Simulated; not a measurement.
An ordered 6-atom cell of In2GaAs3 on the zincblende lattice (I-4m2) at its r2SCAN geometry, run in a PAW code at 2 levels of theory. The calculation is spin-unpolarised, and the structure need not be a phase that has been made.

The r2SCAN input:
```yaml
crystal:
  lattice:
    - [-2.1035502499, 2.1035502499, 8.9873578732]
    - [2.1035502499, -2.1035502499, 8.9873578732]
    - [2.1035502499, 2.1035502499, -8.9873578732]
  atoms:
    - { symbol: Ga, position: [0.0, 0.0, 0.0] }
    - { symbol: As, position: [0.4250805558, 0.9250805558, 0.5] }
    - { symbol: In, position: [0.3372242756, 0.3372242756, 0.0] }
    - { symbol: As, position: [0.75, 0.25, 0.5] }
    - { symbol: In, position: [0.6627757244, 0.6627757244, 0.0] }
    - { symbol: As, position: [0.0749194442, 0.5749194442, 0.5] }
kpoints:
  mp_grid: { grid: [8, 8, 8] }
  band_path:
    path:
      - [0.0, 0.0, 0.0]
      - [0.0, 0.0, 0.5]
      - [0.25, 0.25, 0.25]
      - [0.0, 0.5, 0.0]
      - [0.5, 0.5, -0.5]
      - [0.2636956207, 0.7363043793, -0.2636956207]
      - [-0.2636956207, 0.2636956207, 0.2636956207]
      - [-0.0273912414, 0.0273912414, 0.5]
      - [0.5, 0.5, -0.0273912414]
    npoints: 1
hamiltonian:
  xc: r2scan
scf:
  occupations: { method: fermi_dirac, width: 0.02 }
  n_extra_bands: 5
output:
  forces: true
  stress: true
  eigenvalues: true
```

Main results, then, where recorded, the levels near the gap in eV from the Fermi energy (columns number the bands from 0), one row a point of the path (Γ, X, P, N, M, S, S₀, R, G):
```
Crystal: 6 atoms, lattice volume = 159.073 Å³
Symmetry: 8 space group operations
Space group: I-4m2 (ITA 119)
```
```
Basis set: ecut = 500 eV, 4041 PW (Γ), FFT grids on a1+a3, a2+a3, a3
k-points: 59 of 512 (time reversal used)
SCF 1 converged in 8 iterations: F = -29609.986106 eV  dr2 = 1.85e-8
Free energy (F): -29609.986106 eV
Internal energy: -29609.986095 eV  (E = F + TS)
E sigma→0 (E₀):  -29609.986100 eV
Entropy (-TS):   -0.000011 eV (-0.002 meV/atom)
Fermi energy:    7.580718 eV
--- Forces (eV/Å), atoms counted from 1 ---
  atom   1  Ga      0.00000      0.00000      0.00000
  atom   2  As      0.00000      0.00000    -0.00050
  atom   3  In      0.00000      0.00000    -0.00053
  atom   4  As      0.00000      0.00000      0.00000
  atom   5  In      0.00000      0.00000      0.00053
  atom   6  As      0.00000      0.00000      0.00050
--- Stress (GPa, compression-positive) ---
       -0.004857       0.000000       0.000000
        0.000000      -0.004857       0.000000
        0.000000       0.000000      -0.010904
  P = ⅓ Tr σ = -0.0069 GPa (-0.069 kbar)
```
```tsv
band_38	band_39	band_40	band_41	band_42	band_43	band_44
-1.882	-0.235	-0.107	-0.107	0.090	1.866	1.882
-3.020	-3.015	-2.578	-2.554	1.689	2.058	3.239
-2.885	-2.792	-2.692	-2.651	2.120	2.169	2.385
-1.655	-1.191	-1.018	-0.953	1.013	2.233	2.755
-1.129	-1.129	-0.821	-0.821	1.621	1.722	2.597
-1.646	-1.558	-1.050	-0.907	1.256	1.688	2.849
-1.646	-1.558	-1.050	-0.907	1.256	1.688	2.849
-2.966	-2.935	-2.600	-2.571	1.741	2.107	3.248
-2.966	-2.935	-2.600	-2.571	1.741	2.107	3.248
```

r2SCAN gives a direct gap of 0.20 eV at Γ.

HSE06. Against the first input these blocks differ (the band path and keys that only write files left aside):
```yaml
kpoints:
  mp_grid: { grid: [6, 6, 6] }
hamiltonian:
  xc: hse06
```

```
Basis set: ecut = 420 eV, 3075 PW (Γ), FFT grids on a1+a3, a2+a3, a3
k-points: 30 of 216 (time reversal used)
SCF 1 converged in 10 iterations: F = -29548.631876 eV  dr2 = 1.86e-10
Exchange kernel: α = 0.2500, screened, ω = 0.2079 Å⁻¹, Wigner–Seitz truncation, v(0) = 1046.8846 eV·Å³, q-mesh 6×6×6
SCF 2 stopped early in 8 iterations: F = -29560.806192 eV  dr2 = 2.12e-6
hybrid outer 1: dexx = +3.224e-2 eV, tail = 1.92e-4 eV
SCF 3 converged in 8 iterations: F = -29560.806654 eV  dr2 = 5.54e-10
hybrid outer 2: dexx = +3.530e-6 eV, tail = 8.16e-8 eV, Δε = 2.77e-3 eV, ΔF = 2.38e-3 eV/Å
SCF 4 converged in 3 iterations: F = -29560.806654 eV  dr2 = 1.83e-10
hybrid outer 3: dexx = +1.856e-9 eV, tail = 4.69e-10 eV, Δε = 1.01e-4 eV, ΔF = 3.81e-5 eV/Å
Free energy (F): -29560.806654 eV
Fermi energy:    7.579415 eV
--- Forces (eV/Å), atoms counted from 1 ---
  atom   1  Ga      0.00000      0.00000      0.00000
  atom   2  As      0.00000      0.00000    -0.05292
  atom   3  In      0.00000      0.00000    -0.00463
  atom   4  As      0.00000      0.00000      0.00000
  atom   5  In      0.00000      0.00000      0.00463
  atom   6  As      0.00000      0.00000      0.05292
--- Stress (GPa, compression-positive) ---
        0.172022       0.000000       0.000000
        0.000000       0.172022       0.000000
        0.000000       0.000000       0.017777
  P = ⅓ Tr σ = 0.1206 GPa (1.206 kbar)
```
```tsv
band_38	band_39	band_40	band_41	band_42	band_43	band_44
-2.138	-0.383	-0.260	-0.260	0.246	2.035	2.068
-3.330	-3.325	-2.865	-2.847	1.816	2.258	3.428
-3.185	-3.091	-2.983	-2.955	2.267	2.308	2.601
-1.872	-1.397	-1.228	-1.155	1.201	2.475	2.992
-1.327	-1.327	-1.013	-1.013	1.766	1.955	2.825
-1.866	-1.774	-1.260	-1.109	1.458	1.875	3.095
-1.866	-1.774	-1.260	-1.109	1.458	1.875	3.095
-3.276	-3.240	-2.889	-2.866	1.870	2.310	3.438
-3.276	-3.240	-2.889	-2.866	1.870	2.310	3.438
```

With HSE06 the gap is 0.51 eV and direct, at Γ. The mean stress, +0.1 GPa, is small, and the program warns that its thresholds are loose for a hybrid's stress.

Small level splittings and stresses of the hybrids carry the error of their coarser meshes.

Totals of different functionals can't be compared.

No spin-orbit coupling is included; it can move band edges with weight on the heavy atoms by tenths of an eV.

Time and hardware: 5 timed runs behind this (inputs of 6 atoms) took 20 s to 13 min of wall time each (median 48 s), on 4 threads of Intel Xeon Platinum 8259CL (Skylake/Cascade Lake). Among them: r2SCAN single point, 21 s; r2SCAN relaxation, 1.7 min; HSE06 single point, 13 min. Launch command: `dft run input.yaml --threads 4 --pin off --max-ram 6451MiB --backend cpu --events-out ev --progress --plain --runs-dir out`. The times give a sense of scale, and aren't a controlled comparison. The hosts were shared, and the program was a development build.
